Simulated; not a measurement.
Input

```yaml
crystal:
  lattice:
    - [2.8565593374, 0.0, 0.0]
    - [-1.4282796687, 2.4738529536, 0.0]
    - [0.0, 0.0, 10.0276290031]
  atoms:
    - { symbol: Ta, position: [0.0, 1.0, 1.0] }
    - { symbol: Ta, position: [0.0, 0.0, 0.5] }
    - { symbol: Ta, position: [0.3333333333, 0.6666666667, 0.25] }
    - { symbol: Ta, position: [0.6666666667, 0.3333333333, 0.75] }
hamiltonian:
  xc: lda
  pseudopotentials:
    kind: paw
    paw:
      Ta: "pseudopotentials/Ta.paw"
basis:
  ecutwfc: 420
  fft_grid_basis: typed
kpoints:
  mp_grid: { grid: [17, 17, 4], shift: [0, 0, 0] }
magnetization:
  spin_polarized: false
scf:
  occupations: { method: fermi_dirac, width: 0.1 }
```

and its output:

```
Warning: the record states the generating functional pbe (its physics header spells it `PBE`), which answers neither for hamiltonian.xc's functional nor for the lda family's — results may be inconsistent (PPs are generated against a specific XC)
Engine: dft, x86_64-unknown-linux-gnu
Pseudopotentials: kind: paw
Pseudopotential: Ta, paw, valence charge 13, recommended cutoff 420 eV (normal) 
Functional definition: SPW92
  exchange = slater_x
  correlation = pw_c
Crystal: 4 atoms, lattice volume = 70.862 Å³
Basis set: ecut = 420 eV, 1401 PW (Γ)
Bands: 32, of which v1, the nominal top of the filled ones, is band 26 counted from 1 (25 counted from 0)
Symmetry: 24 space group operations
Space group: P63/mmc (ITA 194), of the structure as read, at distance tolerance 4.1e-5 Å
k-points: 99 of 1156
Non-local potential: Ta, projectors of the file, l = 0: 3, l = 1: 2, l = 2: 2, l = 3: 1
PAW form: soft (Blöchl's): semilocal exchange-correlation on the pseudo side does not see the compensation charge
PAW frozen core: Ta, regenerated for the run's functional, and the local potential with it (the file was generated under x = pbe(κ = 0.804, μ = 0.2195149727645171), c = pbe(β = 0.06672455060314922))
PAW one-centre angular grid: Ta, 590 points (default); XC on 64 Gauss nodes
Initial density: superposition of atomic densities (neutral atoms: chi_scale 0, normalization atom), corrected by the library's trained network
Initial wavefunctions: pseudopotential atomic-orbital guess
Functional: x = slater, c = lda
SCF iter   1: F=—  HF=-38729.358603 eV  |F-HF|=—  |Δ(HF+E_count)|=         —  Δρ=7.15e-3  dr2=5.84e-2  ethr=1.77e-3  ⟨swp⟩=4.3  Hψ=12346  notcnv=0
SCF iter   2: F=—  HF=-38729.350776 eV  |F-HF|=—  |Δ(HF+E_count)|=   7.83e-3  Δρ=4.23e-3  dr2=1.72e-2  ethr=1.12e-4  ⟨swp⟩=1.0  Hψ=3960  notcnv=0
SCF iter   3: F=—  HF=-38729.346919 eV  |F-HF|=—  |Δ(HF+E_count)|=   3.86e-3  Δρ=6.79e-4  dr2=3.63e-4  ethr=3.31e-5  ⟨swp⟩=2.1  Hψ=3895  notcnv=0
SCF iter   4: F=—  HF=-38729.346791 eV  |F-HF|=—  |Δ(HF+E_count)|=   1.28e-4  Δρ=1.03e-4  dr2=3.90e-6  ethr=6.98e-7  ⟨swp⟩=2.0  Hψ=4099  notcnv=0
SCF iter   5: F=—  HF=-38729.346792 eV  |F-HF|=—  |Δ(HF+E_count)|=   1.58e-6  Δρ=2.65e-5  dr2=3.54e-7  ethr=7.50e-9  ⟨swp⟩=1.9  Hψ=3710  notcnv=0
SCF iter   6: F=-38729.346792 eV  HF=-38729.346792 eV  |F-HF|=1.98e-9  |Δ(HF+E_count)|=   6.56e-8  Δρ=2.67e-6  dr2=3.89e-9  ethr=1.92e-10  ⟨swp⟩=2.7  Hψ=6354  notcnv=0
SCF 1 converged in 6 iterations: F = -38729.346792 eV  dr2 = 3.89e-9
SCF converged after 6 iterations
Free energy (F): -38729.346792 eV
Harris-Foulkes:  -38729.346792 eV  (|F-HF|=1.98e-9)
Internal energy: -38729.188075 eV  (E = F + TS)
E sigma→0 (E₀):  -38729.267434 eV
Entropy (-TS):   -0.158717 eV (-39.679 meV/atom)
Fermi energy:    19.039965 eV
--- Per-component energies (eV) ---
  E_band       = -410.141510
  E_kinetic    = 1469.374864
  E_local      = -2187.796123  (includes V_loc(G=0)·N_el)
  E_nonlocal   = 83.243188
  E_hartree    = 757.531762
  E_xc         = -868.378398
  E_vxc        = -817.605898  (∫ρ·V_xc dr)
  E_paw        = -32595.980712  (= ΣΔE_a)
  E_vpaw       = -472.423640  (= ΣTr[D̂ρ^β])
  E_aug_tail   = 0.000589  (compensation charges beyond the density's cutoff)
  E_ewald      = -5388.218856
  E_core_change = 1.035611  (= ΣΔE_core)
  E_smearing   = -0.158717  (= −TS)
  E_closure    = -0.000000  (closes the sum)
  Σ components = -38729.346792   (vs F -38729.346792, Δ=0.00e0)
```

Run time: the run behind this (4 atoms in its input) needed 2.1 s of wall time on 2 threads (processor not recorded). The program was a development build.
